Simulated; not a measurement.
## Ti, simple cubic: geometry optimisation

The calculation used DFT, BLYP, plane waves (420 eV) with PAW, scalar-relativistic. (PAW data from PBE, frozen cores regenerated.)

k-point mesh 12×12×12, Fermi-Dirac smearing 0.1 eV, no spin polarisation. Cell and atoms relax.

Starting structure:

```yaml
crystal:
  lattice:
    - [2.67171, 0.00000, 0.00000]
    - [0.00000, 2.67171, 0.00000]
    - [0.00000, 0.00000, 2.67171]
  atoms:
    - { symbol: Ti, position: [0.00000, 0.00000, 0.00000] }
```

Problem. What cell does the relaxation end in?

Solution. Pm-3m with a = 2.674 Å; 19.13 Å³ per atom against 19.07 at the start (0.3 %).

Problem. How much energy does the relaxation gain?

Solution. 0.0 meV per atom.

Path of the relaxation (the plane waves are chosen anew near the end, which can shift the energy a little):

```csv
step,E − E(final) (meV/atom),V (Å³/atom),P (GPa),max force (eV/Å)
0,0.03,19.071,0.21,0.000
1,0.01,19.127,-0.01,0.000
2,0.00,19.127,0.00,0.000
```

The BLYP relaxation behind this took 1.7 s on 2 threads of Arm Neoverse V1. The host was shared, and the program was a development build.
